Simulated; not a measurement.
## Optical response of ZnHg2S3 (model structure)

What colour and refractive index does ZnHg2S3 (model structure) have at this level of theory? The structure is a model built here, which may or may not match a known phase. It was built so: 1 of the 3 Hg atoms of the cell replaced by Zn in the P3_221 structure of HgS.

Calculated with an electronic-structure code; DFT, PBE, plane-wave PAW, default files, scalar-relativistic, independent-particle optical response without local fields.

This is a report of a sequence of runs, with most program output left out.

### 1. The structure

It takes space group C2 (No. 5, monoclinic). The conventional cell has a = 7.088 Å, b = 4.093 Å, c = 9.376 Å, α = 90.00°, β = 90.00°, γ = 90.00°. Nearest to Hg lie 2 S at 2.34 Å. Zn has 2 S at 2.34 Å nearest. S has 2 Hg at 2.34 Å nearest. Nearest to S lie 1 Hg at 2.34 Å and 1 Zn at 2.34 Å. 1 of the 3 Hg atoms of the cell replaced by Zn in the P3_221 structure of HgS. Farther neighbours and most contacts between anions are not listed.

As a file:

```cif
data_structure
_symmetry_space_group_name_H-M 'C2'
_symmetry_Int_Tables_number 5
_cell_length_a 7.0885
_cell_length_b 4.0925
_cell_length_c 9.3758
_cell_angle_alpha 90.000
_cell_angle_beta 90.000
_cell_angle_gamma 90.000
_cell_volume 271.99
loop_
_atom_site_label
_atom_site_type_symbol
_atom_site_symmetry_multiplicity
_atom_site_Wyckoff_symbol
_atom_site_fract_x
_atom_site_fract_y
_atom_site_fract_z
_atom_site_occupancy
Hg1 Hg 4 c 0.14010 0.85990 0.33333 1
Zn1 Zn 2 a 0.00000 0.28020 0.00000 1
S1 S 2 b 0.00000 0.51110 0.50000 1
S2 S 4 c 0.25555 0.74445 0.83333 1
```

### 2. Relaxation

Spectra hang on bond lengths, so the cell is first brought to its minimum.

This step: DFT, PBE, plane-wave PAW, default files, scalar-relativistic, relaxation.

Input file input.yaml:

```yaml
crystal:
  lattice:
    - [4.09253165, 0.0, 0.0]
    - [-2.04626582, 3.54423637, 0.0]
    - [0.0, 0.0, 9.37579747]
  atoms:
    - { symbol: Hg, position: [0.0, 0.7198, 0.33333333] }
    - { symbol: Hg, position: [0.7198, 0.0, 0.66666667] }
    - { symbol: Zn, position: [0.2802, 0.2802, 0.0] }
    - { symbol: S, position: [0.5111, 0.5111, 0.5] }
    - { symbol: S, position: [0.0, 0.4889, 0.83333333] }
    - { symbol: S, position: [0.4889, 0.0, 0.16666667] }
kpoints:
  mp_grid: { grid: [6, 6, 3] }
scf:
  occupations: { method: fermi_dirac, width: 0.05 }
hamiltonian:
  xc: pbe
  pseudopotentials: { kind: paw }
output:
  forces: true
  stress: true
relax:
  f_tol: 0.02
  max_steps: 50
  cell: {}
```

Launch:

```sh
$ dft run input.yaml --threads 2 --pin off --max-ram 5120MiB --backend cpu --events-out ev --progress --plain --runs-dir out
```

The job ended after 2.7 min (2 threads of Arm Neoverse V2, shared host; peak memory 0.48 GiB; 5.4 min of CPU time).

Relaxation path:

| step | energy less that of the first step (eV) | largest force component (eV/Å) | pressure (GPa) | volume (Å³) |
| --- | --- | --- | --- | --- |
| 1 | 0.0000 | 1.3408 | 2.56 | 135.99 |
| 2 | -0.3072 | 0.2317 | -0.68 | 143.48 |
| 3 | -0.3813 | 0.3258 | -0.44 | 141.69 |
| 4 | -0.5098 | 0.4430 | 0.04 | 139.05 |
| 5 | -0.4827 | 0.6863 | 1.34 | 138.73 |
| 6 | -0.5787 | 0.2188 | -0.33 | 141.44 |
| 7 | -0.6140 | 0.0912 | -0.23 | 143.40 |
| 8 | -0.6222 | 0.0288 | 0.16 | 143.56 |
| 9 | -0.6226 | 0.0118 | -0.07 | 144.60 |
| 10 | -0.6229 | 0.0058 | 0.00 | 144.43 |
| 11* | -0.6320 | 0.0065 | 0.12 | 144.43 |
| 12 | -0.6354 | 0.0090 | 0.11 | 145.46 |
| 13 | -0.6372 | 0.0567 | -0.20 | 149.72 |
| 14 | -0.6398 | 0.0083 | 0.04 | 149.35 |
| 15 | -0.6398 | 0.0111 | 0.01 | 149.76 |
| 16 | -0.6398 | 0.0069 | 0.01 | 150.31 |
| 17* | -0.6414 | 0.0069 | 0.00 | 150.31 |

Relaxation steps marked * repeat the geometry before them on a plane-wave basis chosen anew for their cell, so energy and pressure can jump there. Relaxation step 5 was tried and not accepted.

The run keeps the 2 symmetry operations that it works with, so distortions that break them were not tested.

| cell as run | before | after | change |
| --- | --- | --- | --- |
| a (Å) | 4.093 | 4.025 | -1.7 % |
| b (Å) | 4.093 | 4.025 | -1.7 % |
| c (Å) | 9.376 | 9.589 | +2.3 % |
| α (°) | 90.00 | 95.00 | +5.6 % |
| β (°) | 90.00 | 85.00 | -5.6 % |
| γ (°) | 120.00 | 103.15 | -14.0 % |
| volume (Å³/atom) | 22.67 | 25.05 | +10.5 % |

The atoms that moved most (Å, as changes of fractional coordinates times the final cell):

| atom | dx | dy | dz | length |
| --- | --- | --- | --- | --- |
| S6 | -0.188 | -0.365 | -0.306 | 0.512 |
| S5 | -0.222 | -0.346 | 0.306 | 0.512 |
| Zn3 | 0.229 | 0.396 | 0.000 | 0.457 |
| S4 | 0.131 | 0.226 | 0.000 | 0.261 |
| Hg2 | 0.195 | -0.054 | 0.163 | 0.260 |
| Hg1 | -0.144 | 0.142 | -0.163 | 0.260 |

Final coordinates:

```xyz
6
Lattice="3.9763 0.5925 0.1879 -1.4751 3.7398 -0.1879 0.4305 -0.2486 9.5765" Properties=species:S:1:pos:R:3 pbc="T T T"
Hg   -1.0624    2.7512    2.8936
Hg    3.3443    0.2070    6.6829
Zn    0.9294    1.6098    0.0000
S     1.6243    2.3162    4.7883
S    -0.5842    1.2757    8.1948
S     1.8274   -0.1167    1.3818
```

The relaxation ends with a largest force component of 0.0069 eV/Å and a pressure of 0.00 GPa.

### 3. Ground state and bands

First the ground state: is it a metal or has it a gap?

This step: DFT, PBE, plane-wave PAW, default files, scalar-relativistic, ground state.

Input file input.yaml:

```yaml
crystal:
  lattice:
    - [3.9763182839, 0.5924610444, 0.1879199997]
    - [-1.4750728215, 3.7398231717, -0.1879199997]
    - [0.4305158785, -0.2485584587, 9.5765323078]
  atoms:
    - { symbol: Hg, position: [-0.0196648993, 0.759860384, 0.3174549726] }
    - { symbol: Hg, position: [0.759860384, -0.0196648993, 0.6825450274] }
    - { symbol: Zn, position: [0.3715718293, 0.3715718293, 0.0] }
    - { symbol: S, position: [0.5633244334, 0.5633244334, 0.5] }
    - { symbol: S, position: [-0.0876117826, 0.4125200352, 0.8655279319] }
    - { symbol: S, position: [0.4125200352, -0.0876117826, 0.1344720681] }
kpoints:
  mp_grid: { grid: [6, 6, 3] }
  band_path:
    path:
      - [[0.0, 0.0, 0.0], [-0.5, 0.5, 0.0], [-0.51225372, 0.51225372, -0.33494047], [-0.5, 0.5, -0.5], [-0.60235305, 0.39764695, -0.5]]
      - [[-0.39764695, -0.39764695, -0.5], [0.0, 0.0, -0.5], [-0.48774628, 0.48774628, -0.66505953]]
      - [[-0.5, 0.5, 0.0], [-0.59069692, 0.40930308, 0.0]]
      - [[-0.40930308, -0.40930308, 0.0], [0.0, 0.0, 0.0], [-0.5, 0.0, 0.0]]
      - [[-0.5, 0.0, -0.5], [0.0, 0.0, 0.0]]
    npoints: 7
scf:
  occupations: { method: fermi_dirac, width: 0.05 }
  n_extra_bands: 10
hamiltonian:
  xc: pbe
  pseudopotentials: { kind: paw }
output:
  forces: true
  stress: true
  populations: true
  write_bands: true
```

Wall time 27 s (2 threads); peak memory 0.61 GiB; 55 s of CPU time.

Read-outs, printed or worked out from the files:

| Property | Result |
| --- | --- |
| free energy | -33654.0073 eV |
| Fermi energy | 7.335 eV |
| gap by band count | 1.583 eV |
| electrons | 70 |
| symmetry operations | 2 |
| pressure | 0.004083 GPa |
| volume | 150.3 Å³ |
| gap on the path | 1.583 eV |
| least direct gap on the path | 1.583 eV |

There is a gap, 1.58 eV on the path, so no carriers' term is needed. The cell is left with a pressure of 0.0 GPa and forces up to 0.01 eV/Å after its relaxation.

Electronic bands along the path, in eV, zero at the Fermi level; v1 is the highest filled band, c1 the lowest empty one:

| point | v4 | v3 | v2 | v1 | c1 | c2 | c3 | c4 |
| --- | --- | --- | --- | --- | --- | --- | --- | --- |
| Γ | -1.99 | -1.63 | -1.25 | -0.81 | 0.77 | 2.39 | 2.82 | 3.15 |
| 0.57 of the way | -2.54 | -2.15 | -1.86 | -1.56 | 1.83 | 2.48 | 2.71 | 3.58 |
| Y | -3.11 | -2.53 | -2.52 | -1.59 | 1.26 | 2.04 | 2.32 | 2.57 |
| 0.57 of the way | -3.06 | -2.74 | -2.40 | -1.65 | 1.36 | 1.97 | 2.27 | 2.74 |
| F | -3.03 | -2.93 | -2.39 | -1.70 | 1.53 | 1.81 | 2.30 | 2.88 |
| 0.43 of the way | -3.07 | -2.98 | -2.41 | -1.70 | 1.61 | 1.77 | 2.27 | 2.83 |
| L | -3.09 | -2.98 | -2.42 | -1.70 | 1.64 | 1.80 | 2.22 | 2.79 |
| 0.43 of the way | -3.06 | -2.96 | -2.41 | -1.69 | 1.67 | 1.97 | 2.10 | 2.93 |
| I | -2.89 | -2.88 | -2.34 | -1.65 | 1.92 | 2.00 | 2.44 | 3.19 |
| jump to I1 | -2.89 | -2.88 | -2.34 | -1.65 | 1.92 | 2.00 | 2.44 | 3.19 |
| 0.57 of the way | -1.95 | -1.65 | -1.47 | -1.42 | 1.88 | 2.11 | 3.48 | 3.63 |
| Z | -1.90 | -1.45 | -1.09 | -0.89 | 1.61 | 1.70 | 2.24 | 3.27 |
| 0.57 of the way | -2.66 | -2.17 | -2.08 | -1.26 | 1.82 | 2.34 | 2.78 | 3.45 |
| F1 | -3.03 | -2.93 | -2.39 | -1.70 | 1.53 | 1.81 | 2.30 | 2.88 |
| jump to Y | -3.11 | -2.53 | -2.52 | -1.59 | 1.26 | 2.04 | 2.32 | 2.57 |
| 0.57 of the way | -3.15 | -2.47 | -2.47 | -1.56 | 1.43 | 2.02 | 2.32 | 2.62 |
| X1 | -3.23 | -2.42 | -2.37 | -1.51 | 1.70 | 2.02 | 2.24 | 2.78 |
| jump to X | -3.23 | -2.42 | -2.37 | -1.51 | 1.70 | 2.02 | 2.24 | 2.78 |
| 0.43 of the way | -2.60 | -2.22 | -2.12 | -1.18 | 2.14 | 2.33 | 3.41 | 3.78 |
| Γ | -1.99 | -1.63 | -1.25 | -0.81 | 0.77 | 2.39 | 2.82 | 3.15 |
| 0.57 of the way | -2.35 | -1.86 | -1.35 | -1.04 | 1.81 | 2.10 | 2.69 | 3.95 |
| N | -2.30 | -2.03 | -1.42 | -1.05 | 1.11 | 2.43 | 2.52 | 3.46 |
| jump to M | -2.31 | -1.76 | -1.41 | -1.10 | 1.50 | 2.03 | 2.64 | 3.31 |
| 0.43 of the way | -2.37 | -1.92 | -1.52 | -0.97 | 1.77 | 2.36 | 2.66 | 3.84 |
| Γ | -1.99 | -1.63 | -1.25 | -0.81 | 0.77 | 2.39 | 2.82 | 3.15 |

### 4. Spectrum

With the density converged, the vertical transitions are summed over the zone.

This step: DFT, PBE, plane-wave PAW, default files, scalar-relativistic, independent-particle optical response without local fields.

input.yaml, the sections that differ from step 3:

```yaml
kpoints:
  mp_grid: { grid: [6, 6, 3] }
scf:
  occupations: { method: fixed }
output:
  optics:
    e_range: [0, 40]
    de: 0.05
    sigma: 0.1
    nscf_kmesh: { grid: [6, 6, 3] }
    bands: auto
# crystal, hamiltonian: as in step 3
```

Elapsed: 6.4 min, on 2 threads; peak memory 1.8 GiB; 11 min of CPU time.

Numbers from this step:

```
electronic dielectric constant ε∞, mean over x, y and z (by symmetry where fewer were run)                                                          : 7.249
absorption onset, first axis (α over 10⁴ cm⁻¹, or the direct gap if that lies higher)                                                               : 1.998 eV
main peak of Im epsilon, first axis                                                                                                                 : 5.697 eV
centre of weight of the strongest loss peak in the window                                                                                           : 17.27 eV
photocurrent from vertical transitions in a film 500 nm thick on a perfect mirror (two passes), AM1.5G, no front reflection, all carriers collected : 14.68 mA/cm²
least direct gap on the mesh                                                                                                                        : 1.583 eV
bands summed                                                                                                                                        : 154
spectra valid up to                                                                                                                                 : 43.28 eV
program's estimate of the k-sum error in Im epsilon                                                                                                 : 0.14 %
electrons in the f-sum                                                                                                                              : 50.58
```

Im ε against photon energy; read off at these points:

| photon energy (eV) | E ∥ x | E ∥ y | E ∥ z |
| --- | --- | --- | --- |
| 1.0 | 0 | 0 | 0 |
| 2.0 | 0.290 | 0.138 | 0.381 |
| 3.0 | 3.49 | 3.76 | 5.17 |
| 4.0 | 6.28 | 7.67 | 13.9 |
| 4.3 | 6.86 | 7.91 | 15.6 |
| 5.0 | 8.66 | 10.0 | 13.2 |
| 5.2 | 8.83 | 9.82 | 11.9 |
| 5.7 | 8.95 | 8.91 | 6.85 |
| 6.0 | 8.33 | 7.64 | 6.38 |
| 7.0 | 4.89 | 4.44 | 3.04 |
| 8.0 | 3.58 | 3.22 | 3.30 |
| 9.0 | 3.21 | 3.05 | 2.75 |
| 10.0 | 2.76 | 2.69 | 1.80 |
| 11.0 | 2.12 | 1.99 | 1.56 |
| 12.0 | 1.54 | 1.53 | 1.26 |
| 13.0 | 1.11 | 1.18 | 1.03 |
| 14.0 | 1.00 | 1.11 | 0.862 |
| 15.0 | 0.764 | 0.777 | 0.802 |
| 16.0 | 0.853 | 0.838 | 0.786 |
| 17.0 | 0.725 | 0.669 | 0.645 |
| 18.0 | 0.656 | 0.600 | 0.566 |
| 19.0 | 0.559 | 0.530 | 0.496 |
| 20.0 | 0.563 | 0.552 | 0.532 |
| 21.0 | 0.510 | 0.501 | 0.459 |
| 22.0 | 0.426 | 0.402 | 0.370 |
| 23.0 | 0.407 | 0.399 | 0.346 |
| 24.0 | 0.427 | 0.394 | 0.375 |
| 25.0 | 0.409 | 0.393 | 0.351 |
| 26.0 | 0.404 | 0.380 | 0.342 |
| 27.0 | 0.401 | 0.390 | 0.339 |
| 28.0 | 0.373 | 0.349 | 0.321 |
| 29.0 | 0.400 | 0.376 | 0.342 |
| 30.0 | 0.389 | 0.374 | 0.359 |
| 31.0 | 0.369 | 0.368 | 0.347 |
| 32.0 | 0.342 | 0.326 | 0.299 |
| 33.0 | 0.343 | 0.328 | 0.330 |
| 34.0 | 0.344 | 0.347 | 0.368 |
| 35.0 | 0.366 | 0.374 | 0.345 |
| 36.0 | 0.369 | 0.369 | 0.344 |
| 37.0 | 0.358 | 0.358 | 0.355 |

The Re ε by photon energy:

| photon energy (eV) | E ∥ x | E ∥ y | E ∥ z |
| --- | --- | --- | --- |
| 0 | 6.57 | 6.89 | 8.28 |
| 1 | 6.85 | 7.19 | 8.71 |
| 2 | 8.37 | 8.67 | 11.0 |
| 3 | 9.69 | 10.6 | 14.4 |
| 4 | 7.51 | 7.71 | 9.26 |
| 5 | 4.44 | 3.73 | -1.51 |
| 6 | -0.00871 | -1.14 | -2.16 |
| 7 | -0.529 | -0.375 | -1.41 |
| 8 | -0.258 | 0.00387 | -0.503 |
| 9 | -0.240 | -0.289 | -1.45 |
| 10 | -0.388 | -0.360 | -1.02 |
| 11 | -0.429 | -0.508 | -0.233 |
| 12 | -0.446 | -0.346 | -0.276 |
| 13 | -0.142 | -0.113 | -0.144 |
| 14 | 0.0361 | -0.0452 | 0.0786 |
| 15 | 0.207 | 0.0961 | 0.267 |
| 16 | 0.340 | 0.207 | 0.273 |
| 17 | 0.344 | 0.295 | 0.248 |
| 18 | 0.396 | 0.387 | 0.391 |
| 19 | 0.472 | 0.474 | 0.444 |
| 20 | 0.557 | 0.534 | 0.514 |
| 21 | 0.540 | 0.525 | 0.507 |
| 22 | 0.599 | 0.583 | 0.564 |
| 23 | 0.664 | 0.656 | 0.673 |
| 24 | 0.712 | 0.709 | 0.701 |
| 25 | 0.724 | 0.725 | 0.714 |
| 26 | 0.747 | 0.745 | 0.741 |
| 27 | 0.759 | 0.757 | 0.779 |
| 28 | 0.792 | 0.785 | 0.808 |
| 29 | 0.804 | 0.811 | 0.807 |
| 30 | 0.776 | 0.779 | 0.808 |
| 31 | 0.767 | 0.778 | 0.801 |
| 32 | 0.801 | 0.799 | 0.831 |
| 33 | 0.804 | 0.827 | 0.846 |
| 34 | 0.814 | 0.837 | 0.844 |
| 35 | 0.812 | 0.825 | 0.820 |
| 36 | 0.793 | 0.792 | 0.813 |
| 37 | 0.775 | 0.781 | 0.801 |

The reflectivity at normal incidence has structure finer than the step of the table below, so its rows give means over 2 eV, whole bins alone (the curve runs from 0 to 37.2 eV). Peaks (eV: height): E ∥ x 6.1: 40.1; E ∥ y 6.2: 41.7, 10.6: 28.8; E ∥ z 5.4: 52.8, 8.9: 40.2.

Table of reflectivity at normal incidence by photon energy; means over each step:

| photon energy (eV) | E ∥ x (%) | E ∥ y (%) | E ∥ z (%) |
| --- | --- | --- | --- |
| 2 | 23.7 | 24.9 | 29.0 |
| 4 | 30.7 | 33.0 | 42.6 |
| 6 | 35.3 | 37.5 | 46.8 |
| 8 | 27.8 | 27.3 | 31.3 |
| 10 | 26.5 | 27.0 | 32.8 |
| 12 | 25.6 | 24.8 | 23.9 |
| 14 | 16.5 | 17.9 | 15.7 |
| 16 | 9.56 | 11.3 | 10.9 |
| 18 | 7.13 | 7.15 | 7.30 |
| 20 | 4.67 | 4.62 | 4.72 |
| 22 | 3.15 | 3.18 | 3.08 |
| 24 | 2.03 | 1.96 | 1.84 |
| 26 | 1.68 | 1.60 | 1.41 |
| 28 | 1.38 | 1.30 | 1.13 |
| 30 | 1.49 | 1.36 | 1.14 |
| 32 | 1.21 | 1.12 | 0.968 |
| 34 | 1.12 | 1.05 | 1.06 |
| 36 | 1.28 | 1.30 | 1.13 |

The loss function −Im 1/ε at q → 0 has structure finer than the step of the table below, so its rows give means over 1 eV, whole bins alone (the curve runs from 0 to 37.2 eV). Peaks (eV: height): E ∥ x 15.0: 1.22, 17.3: 1.15; E ∥ y 15.1: 1.28, 17.3: 1.29; E ∥ z 14.4: 1.22, 17.2: 1.37.

The loss function −Im 1/ε at q → 0 by energy loss; means over each step:

| energy loss (eV) | E ∥ x | E ∥ y | E ∥ z |
| --- | --- | --- | --- |
| 1 | 0 | 0 | 0 |
| 2 | 0.00501 | 0.00309 | 0.00350 |
| 3 | 0.0332 | 0.0312 | 0.0229 |
| 4 | 0.0634 | 0.0630 | 0.0487 |
| 5 | 0.0933 | 0.0894 | 0.0764 |
| 6 | 0.133 | 0.139 | 0.136 |
| 7 | 0.217 | 0.232 | 0.253 |
| 8 | 0.280 | 0.298 | 0.290 |
| 9 | 0.311 | 0.309 | 0.289 |
| 10 | 0.369 | 0.363 | 0.430 |
| 11 | 0.463 | 0.465 | 0.624 |
| 12 | 0.578 | 0.605 | 0.711 |
| 13 | 0.864 | 0.827 | 0.961 |
| 14 | 1.03 | 0.926 | 1.16 |
| 15 | 1.14 | 1.19 | 1.11 |
| 16 | 1.03 | 1.15 | 1.15 |
| 17 | 1.12 | 1.25 | 1.30 |
| 18 | 1.11 | 1.16 | 1.17 |
| 19 | 1.02 | 1.04 | 1.10 |
| 20 | 0.935 | 0.955 | 0.997 |
| 21 | 0.924 | 0.932 | 0.960 |
| 22 | 0.790 | 0.805 | 0.808 |
| 23 | 0.676 | 0.680 | 0.624 |
| 24 | 0.611 | 0.598 | 0.596 |
| 25 | 0.586 | 0.572 | 0.556 |
| 26 | 0.560 | 0.547 | 0.516 |
| 27 | 0.527 | 0.517 | 0.468 |
| 28 | 0.487 | 0.473 | 0.437 |
| 29 | 0.496 | 0.471 | 0.445 |
| 30 | 0.514 | 0.495 | 0.448 |
| 31 | 0.509 | 0.490 | 0.454 |
| 32 | 0.455 | 0.437 | 0.392 |
| 33 | 0.451 | 0.419 | 0.404 |
| 34 | 0.438 | 0.420 | 0.431 |
| 35 | 0.455 | 0.453 | 0.437 |
| 36 | 0.483 | 0.484 | 0.449 |

[end of part 1 of 2]

[Logs are printed without paths, hosts, clocks, repeated set-up lines and the standing remarks that a program may print on its own settings, such as how far it seeks lower states.]

[Hosts, paths, dates, database ids (printed as entryN), source tags and the programs' standing remarks are cut or masked in the printed files.]
